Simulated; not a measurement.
**Polymorphs of Ta₂W**

Theory: DFT PBE, scalar-relativistic, plane waves, PAW. All cells share a 420 eV cutoff and Γ-centred k meshes spaced at most about 0.3 Å⁻¹ (about 0.25 or finer for metals, 2π included). No spin polarisation.

The zero of energy is the elements' standard structures at the same level; no fitted shifts are applied.

These are static total energies at zero pressure. The comparison covers the computed candidates alone. For metals, differences of a few meV/atom aren't resolved. Spin–orbit coupling, which can matter for Ta and W, is left out.

Invented guesses were relaxed alike, and ends that match in structure were merged. ΔE counts from the first row. Coordination counts all near atoms (those within 1.25 times the shortest distance at each site; a plus sign parts nearer from farther groups). The ends were matched against large subsets of the Crystallography Open Database and the Materials Project, so a missing match doesn't prove that a structure is unreported.

| # | reached from | type and space group | atoms | Å³/atom | coordination | ΔE (meV/atom) | gap on mesh (eV) | in databases | checks |
| --- | --- | --- | --- | --- | --- | --- | --- | --- | --- |
| 1 | Ta/W ordered on a cell of Ta | MoSi2 (C11b), I4/mmm (No. 139) | 3 | 17.5 | Ta 14, W 8+6 | 0 | 0.00 | no match | no imaginary mode at Γ (other wave vectors untested) |
| 2 | a relaxed cell, shaken at random and relaxed again | Fmmm (No. 69) | 3 | 17.4 | Ta 8+6, W 8+6 | 38 | 0.00 | no match | - |
| 3 | Ta and W ordered on fcc sites | cadmium iodide, P-3m1 (No. 164) | 3 | 18.0 | Ta 12, W 6+6 | 377 | 0.00 | no match | - |
| 4 | ThCu2 type (P6/mmm) | P6/mmm (No. 191) | 3 | 17.8 | Ta 5+6, W 2+12 | 387 | 0.00 | no match | - |

The lowest: Space group I4/mmm (No. 139), tetragonal, a = 3.259 Å, c = 9.867 Å. Ta is surrounded by 4 W at 2.80 Å, 4 Ta at 2.90 Å, 5 Ta at 3.18–3.26 Å and 1 W at 3.35 Å; W is surrounded by 8 Ta at 2.80 Å, 4 W at 3.26 Å and 2 Ta at 3.35 Å. Its energy over the elements is −0.07 eV/atom. A negative formation energy is needed for stability but isn't enough: competing phases decide. An observed structure of this formula, if there is one, may be missing.

```cif
data_structure
_symmetry_space_group_name_H-M 'I4/mmm'
_symmetry_Int_Tables_number 139
_cell_length_a 3.2586
_cell_length_b 3.2586
_cell_length_c 9.8673
_cell_angle_alpha 90.000
_cell_angle_beta 90.000
_cell_angle_gamma 90.000
_cell_volume 104.77
loop_
_atom_site_label
_atom_site_type_symbol
_atom_site_symmetry_multiplicity
_atom_site_Wyckoff_symbol
_atom_site_fract_x
_atom_site_fract_y
_atom_site_fract_z
_atom_site_occupancy
Ta1 Ta 4 e 0.50000 0.50000 0.16089 1
W1 W 2 a 0.00000 0.00000 0.00000 1
```

The second: Space group Fmmm (No. 69), orthorhombic, a = 3.250 Å, b = 4.675 Å, c = 13.774 Å. Around Ta lie 2 W at 2.78 Å, 6 Ta at 2.85–2.89 Å, 2 W at 3.24 Å and 4 Ta at 3.25–3.34 Å; W is surrounded by 4 Ta at 2.78 Å, 4 W at 2.85 Å, 4 Ta at 3.24 Å and 2 W at 3.25 Å. Counting all near atoms, the first has Ta 14, W 8+6 and the second has Ta 8+6, W 8+6. Shaken at random and relaxed again, row 3 falls into row 2, 0.34 eV/atom lower, so it is a saddle point or a shallow minimum. Cells without such a test can be saddle points. Some structure types and database cells were kept out of the candidates from the start, so a known form may be missing.
